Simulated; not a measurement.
6 guesses for Ga2P and where they end

Method: DFT PBE, scalar-relativistic, plane waves, PAW. All cells share a 420 eV cutoff and Γ-centred k meshes spaced at most about 0.3 Å⁻¹ (about 0.25 or finer for metals, 2π included). No spin polarisation in the final relaxations.

Each guess was relaxed in cell and atoms at zero pressure, within the symmetry of its start. These are static total energies at zero pressure. Coordination counts P atoms around Ga (those within 1.25 times the shortest such distance or 1.15 times the sum of covalent radii; the shortest distance is added where it is long for a bond; a slash parts the counts of unlike sites).

```csv
guess,made from,start group,V start (Å³/atom),end group,V end (Å³/atom),coordination at the end,gap on mesh (eV),E over the lowest end (meV/atom)
1,Mn2Sb type,P4/nmm,18.9,?,?,?,?,?
2,Mn2Ge type,P6_3/mmc,16.4,P6_3/mmc (Ni2In),17.6,Ga 5 from 2.7 Å/6 from 3.0 Å,0,73
3,random cell,F-43m,22.7,F-43m,20.4,Ga 4 from 2.7 Å/6 from 3.1 Å,0,193
4,Ta2H type,P-4m2,17.9,P-4m2,20.1,Ga 2,0,0
5,EuGa2 type,P6/mmm,20.2,P6/mmm,18.0,Ga 6 from 3.1 Å,0,255
6,Na2Se type,Fm-3m,21.7,Fm-3m (anti-fluorite),20.8,Ga 4 from 2.7 Å,0,104
```

Guess 1 as it starts:

```cif
data_structure
_symmetry_space_group_name_H-M 'P 1'
_symmetry_Int_Tables_number 1
_cell_length_a 4.0667
_cell_length_b 4.0667
_cell_length_c 6.8396
_cell_angle_alpha 90.000
_cell_angle_beta 90.000
_cell_angle_gamma 90.000
_cell_volume 113.11
loop_
_atom_site_label
_atom_site_type_symbol
_atom_site_fract_x
_atom_site_fract_y
_atom_site_fract_z
_atom_site_occupancy
Ga1 Ga 0.50000 0.50000 0.00000 1
Ga2 Ga 0.00000 0.00000 0.00000 1
Ga3 Ga 0.50000 0.00000 0.30370 1
Ga4 Ga 0.00000 0.50000 0.69630 1
P1 P 0.50000 0.00000 0.71232 1
P2 P 0.00000 0.50000 0.28768 1
```

**Question.** Fill in the missing row: what does this guess relax into, and where does it rank?

**Answer.** It ends in space group P4/nmm (No. 129), with a = 3.715 Å, c = 7.868 Å, 18.1 Å³/atom and no gap. It lies 6 meV/atom over the lowest end, within the noise of guess 4 and below guess 2. Counting P atoms around Ga, this end has Ga 4 from 3.1 Å/5 and the lowest (guess 4) has Ga 2.

```cif
data_structure
_symmetry_space_group_name_H-M 'P4/nmm:1'
_symmetry_Int_Tables_number 129
_cell_length_a 3.7150
_cell_length_b 3.7150
_cell_length_c 7.8684
_cell_angle_alpha 90.000
_cell_angle_beta 90.000
_cell_angle_gamma 90.000
_cell_volume 108.59
loop_
_atom_site_label
_atom_site_type_symbol
_atom_site_symmetry_multiplicity
_atom_site_Wyckoff_symbol
_atom_site_fract_x
_atom_site_fract_y
_atom_site_fract_z
_atom_site_occupancy
Ga1 Ga 2 a 0.50000 0.50000 0.00000 1
Ga2 Ga 2 c 0.50000 0.00000 0.36230 1
P1 P 2 c 0.50000 0.00000 0.68278 1
```

Energies over the elements count from the elements' standard structures at the same level, with no fitted energy shifts. The references include black phosphorus.

**Question.** Is the lowest end bound against the elements?

**Answer.** No: its formation energy is +0.04 eV/atom. The separate elements lie lower, so it is unstable against them.

For metals, differences of a few meV/atom aren't resolved. In P-4m2, Fm-3m, F-43m, P6/mmm an odd number of electrons in the primitive cell allows no gap without spin; a larger cell or a magnetic state could open one. A magnetic state wasn't ruled out in cells without spin, among them P-4m2, Fm-3m, F-43m, P6/mmm. The reference form of P is held partly by dispersion forces, which this level lacks. Cells relaxed within their symmetry can be saddle points. A lower structure may well exist outside this small set. Some types were kept out of the candidates beforehand, so the set may lack a known form.

Run times: 6 of the runs behind this (PBE cell relaxation; inputs of 3 to 6 atoms) took 22 s to 2.8 min of wall time each (median 97 s), on one thread of Arm Neoverse V2. Launch command: `dft run input.yaml --threads 1 --pin off --max-ram 2560MiB --backend cpu --events-out ev --progress --plain --runs-dir out`. The hosts were shared, and the program was a development build.
